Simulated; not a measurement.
Computed with DFT PBE, scalar-relativistic, plane waves, PAW. Settings: cutoff 420 eV, Γ-centred meshes spaced at most about 0.3 Å⁻¹, and about 0.25 Å⁻¹ or finer for metals (2π included), Gaussian smearing. No spin polarisation.

These are static total energies at zero pressure.

Two relaxed structures of ZrTe3Pd:

A.

```cif
data_structure
_symmetry_space_group_name_H-M 'P2_1/m'
_symmetry_Int_Tables_number 11
_cell_length_a 6.2534
_cell_length_b 3.9921
_cell_length_c 10.9857
_cell_angle_alpha 90.000
_cell_angle_beta 104.873
_cell_angle_gamma 90.000
_cell_volume 265.06
loop_
_atom_site_label
_atom_site_type_symbol
_atom_site_symmetry_multiplicity
_atom_site_Wyckoff_symbol
_atom_site_fract_x
_atom_site_fract_y
_atom_site_fract_z
_atom_site_occupancy
Zr1 Zr 2 e 0.19187 0.75000 0.34424 1
Te1 Te 2 e 0.38535 0.25000 0.19452 1
Te2 Te 2 e 0.88409 0.25000 0.18490 1
Te3 Te 2 e 0.26946 0.25000 0.55007 1
Pd1 Pd 2 e 0.86294 0.25000 0.93348 1
```

B.

```cif
data_structure
_symmetry_space_group_name_H-M 'P-3m1'
_symmetry_Int_Tables_number 164
_cell_length_a 4.0537
_cell_length_b 4.0537
_cell_length_c 18.8725
_cell_angle_alpha 90.000
_cell_angle_beta 90.000
_cell_angle_gamma 120.000
_cell_volume 268.58
loop_
_atom_site_label
_atom_site_type_symbol
_atom_site_symmetry_multiplicity
_atom_site_Wyckoff_symbol
_atom_site_fract_x
_atom_site_fract_y
_atom_site_fract_z
_atom_site_occupancy
Zr1 Zr 2 c 0.00000 0.00000 0.82405 1
Te1 Te 2 d 0.33333 0.66667 0.42814 1
Te2 Te 2 d 0.33333 0.66667 0.72989 1
Te3 Te 2 d 0.66667 0.33333 0.91686 1
Pd1 Pd 1 b 0.00000 0.00000 0.50000 1
Pd2 Pd 1 a 0.00000 0.00000 0.00000 1
```

Problem. Which form is favoured at zero pressure, and by what margin per atom?

Solution. A is lower, by 8 meV/atom. A has space group P2_1/m (No. 11), 26.5 Å³/atom and no gap on its mesh; B has space group P-3m1 (No. 164), 26.9 Å³/atom and no gap. Counting Te atoms around Pd and Zr (those within 1.25 times the shortest such distance or 1.15 times the sum of covalent radii; a plus sign parts nearer from farther groups), A has Zr 8, Pd 3+2 and B has Zr 6, Pd 6. In A, Zr is surrounded by 6 Te at 2.96–3.03 Å, 1 Pd at 2.98 Å and 2 Te at 3.27–3.37 Å; Te on its first site has 2 Pd at 2.69 Å, 2 Zr at 3.03 Å and 2 Te at 3.11–3.15 Å; Pd is surrounded by 3 Te at 2.69–2.73 Å, 2 Pd at 2.79 Å, 1 Zr at 2.98 Å and 2 Te at 3.04 Å; 2 more sites not described. In B, around Zr lie 6 Te at 2.92–2.94 Å and 1 Pd at 3.32 Å; around Te on its first site lie 3 Pd at 2.70 Å; Pd on its first site has 6 Te at 2.70 Å; 3 more sites not described. Both come from invented guesses.

For metals, differences of a few meV/atom aren't resolved. Weakly bound directions are ill-defined at this level, which has no dispersion term (P-3m1), and this can change margins and order among such cells. Spin–orbit coupling, which can matter for Te, is left out. Cells relaxed within their symmetry can be saddle points.
